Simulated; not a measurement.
A plane-wave DFT run (scalar-relativistic PAW potentials unless the input names others): input and command.

```yaml
crystal:
  lattice:
    - [0.0, 2.9036154792, 2.9036154792]
    - [2.9036154792, 0.0, 2.9036154792]
    - [2.9036154792, 2.9036154792, 0.0]
  atoms:
    - { symbol: NIx, position: [0.0, 0.0, 0.0] }
    - { symbol: Hg, position: [0.25, 0.25, 0.25] }
basis:
  ecutwfc: 420
kpoints:
  mp_grid: { grid: [16, 16, 16] }
hamiltonian:
  xc: pbe
scf:
  occupations: { method: gaussian, width: 0.1 }
  max_iter: 100
output:
  forces: true
  eigenvalues: true
  stress: true
```

```bash
dft run input.yaml --threads 1 --pin off --max-ram 2560MiB --backend cpu --events-out ev --progress --plain --runs-dir out
```

Problem. What will the program do with this input?

Solution. The program refuses it, because of an unknown element (crystal.atoms[0].symbol: "Ni" → "NIx"). With the sound run's settings it is accepted.

Abridged log:
```
Error: YAML parse error: error: line 7 column 17: `NIx` is not an element symbol (H … Og, case-exact)
 --> <input>:7:17
  |
5 |     - [2.9036154792, 2.9036154792, 0.0]
6 |   atoms:
7 |     - { symbol: NIx, position: [0.0, 0.0, 0.0] }
  |                 ^ `NIx` is not an element symbol (H … Og, case-exact)
8 |     - { symbol: Hg, position: [0.25, 0.25, 0.25] }
9 | basis:
  |
```